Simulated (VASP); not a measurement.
Write the native input for VASP 6.6.1 that does the following.

```
Task                   : relaxation of the atoms
Functional             : PBE
Potentials or basis    : VASP PAW PBE potentials, release 64 (Na_pv, F)
Cutoff                 : 520 eV
k mesh                 : 8 × 8 × 1
Occupations            : gaussian, width 0.03 eV
Spin                   : no spin polarisation
Dipole correction      : yes
Further INCAR settings : ALGO = Fast; EDIFF = 1e-07; IBRION = 2; EDIFFG = -0.01; NSW = 90
```

The structure of NaF lies in POSCAR:

```
NaF
1.0
    3.3190602400      0.0000000000      0.0000000000
    0.0000000000      3.3190602400      0.0000000000
    0.0000000000      0.0000000000     16.3469300000
Na F
2 2
Direct
    0.0000000000      0.0000000000      0.4282149600
    0.5000000000      0.5000000000      0.5717850400
    0.5000000000      0.5000000000      0.4282149600
    0.0000000000      0.0000000000      0.5717850400
```

The cell was built by a generator and needn't be a form met in nature.

The input as run:

INCAR

```
  PREC = Accurate
  ENCUT = 520
  EDIFF = 1E-7
  ISMEAR = 0
  SIGMA = 0.03
  LREAL = False
  LASPH = True
  NELM = 120
  ALGO = Fast
  ISIF = 2
  LWAVE = False
  LCHARG = False
  LDIPOL = True
  IDIPOL = 3
  DIPOL = 0.5 0.5 0.500
  GGA = PE
  IBRION = 2
  NSW = 90
  EDIFFG = -0.01
  KPAR = 2
```

KPOINTS

```
Automatic mesh
0
Gamma
  8 8 1
```

Potentials or basis: VASP PAW PBE potentials, release 64 (Na_pv, F).

Run with:

```bash
$ cat potpaw_PBE.64/Na_pv/POTCAR potpaw_PBE.64/F/POTCAR > POTCAR
$ mpirun -np 2 vasp_std > vasp.out
```

It gave:

```json
{
  "Energy gained by relaxing": "0.6 meV/atom",
  "Ionic steps": "3",
  "Band gap on the k mesh": "5.48 eV, direct"
}
```

Run time: 2.1 min on 2 MPI ranks on Intel(R) Xeon(R) Platinum 8488C (Sapphire Rapids), with other jobs on the host, peak memory 0.31 GiB a rank.
